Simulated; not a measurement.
A plane-wave DFT run (scalar-relativistic PAW potentials unless the input names others): input and command.

```yaml
crystal:
  lattice:
    - [0.0, 4.1331483002, 4.1331483002]
    - [4.1331483002, 0.0, 4.1331483002]
    - [4.1331483002, 4.1331483002, 0.0]
  atoms:
    - { symbol: Ba, position: [0.0, 0.0, 0.0] }
    - { symbol: Pb, position: [0.5, 0.5, 0.5] }
    - { symbol: Pb, position: [0.25, 0.25, 0.25] }
    - { symbol: Pb, position: [0.75, 0.75, 0.75] }
basis:
  ecutwfc: 420
kpoints:
  mp_grid: { grid: [0, 10, 10] }
hamiltonian:
  xc: pbe
scf:
  occupations: { method: gaussian, width: 0.1 }
  max_iter: 50
output:
  forces: true
  eigenvalues: true
  stress: true
```

```bash
dft run input.yaml --threads 1 --pin off --max-ram 2560MiB --backend cpu --events-out ev --progress --plain --runs-dir out
```

**Question.** What is wrong with this input?

**Answer.** The program refuses it, because of a mesh with a zero (kpoints.mp_grid.grid: [10, 10, 10] → [0, 10, 10]). With the sound run's settings it is accepted.

Abridged log:
```
Error: invalid value for `kpoints.mp_grid.grid`: each dimension must be in 1..=255
```